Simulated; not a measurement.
Crystal: MoP.

```xyz
2
Lattice="0.0000 2.6527 2.6527 2.6527 0.0000 2.6527 2.6527 2.6527 0.0000" Properties=species:S:1:pos:R:3 pbc="T T T"
Mo    2.6527    2.6527    2.6527
P     0.0000    0.0000    0.0000
```

The cell was built by a generator and needn't be a form met in nature.

| Property | Result |
| --- | --- |
| Program | unnamed code |
| Task | relaxation of cell and atoms |
| Functional | PBE0 |
| Potentials or basis | built-in PAW |
| Cutoff | 420 eV (not typed: the program's choice for these potentials) |
| k mesh | 5 × 5 × 5 |
| Occupations | fermi-dirac, width 0.05 eV |
| Spin | no spin polarisation |

At the start: volume 18.67 Å³/atom.

Q: Where does the relaxation end?

A: It ends after 6 steps and the volume is 14.72 Å³/atom (-21.2 %); space group Fm-3m (No. 225, to 0.05 Å).

The path:
```tsv
step	energy change (eV)	largest force (eV/Å)	volume (Å³)
1	0.0000	0.0000	37.33
2	-0.7883	0.0000	32.13
3	-0.8767	0.0000	27.96
4	-0.9293	0.0000	29.66
5	-0.9305	0.0000	29.43
6	-0.9294	0.0000	29.43
```

Final structure:
```yaml
crystal:
  lattice:
    - [0.00000, 2.45058, 2.45058]
    - [2.45058, 0.00000, 2.45058]
    - [2.45058, 2.45058, 0.00000]
  atoms:
    - { symbol: Mo, position: [0.50000, 0.50000, 0.50000] }
    - { symbol: P, position: [0.00000, 0.00000, 0.00000] }
```

Caveat: the k mesh is coarse (spacing up to 0.41 Å⁻¹), so the values aren't converged, least of all with exact exchange; the volume moved by over 15 %; the plane-wave basis is chosen anew once the cell has moved, so the energies of steps on either side of that aren't comparable; the PAW data sets come from PBE, with cores solved anew for the run's functional, which leaves a small shift of forces and pressure.

Cost: a run of the PBE0 cell relaxation behind this (2 atoms in its input) took 51 s on 2 threads of Arm Neoverse V1, with a peak memory of 0.77 GiB. Launch command: `dft run input.yaml --threads 2 --pin off --max-ram 5632MiB --backend cpu --events-out ev --progress --plain --runs-dir out`. The host was shared, so the time is rough. The program was a development build.
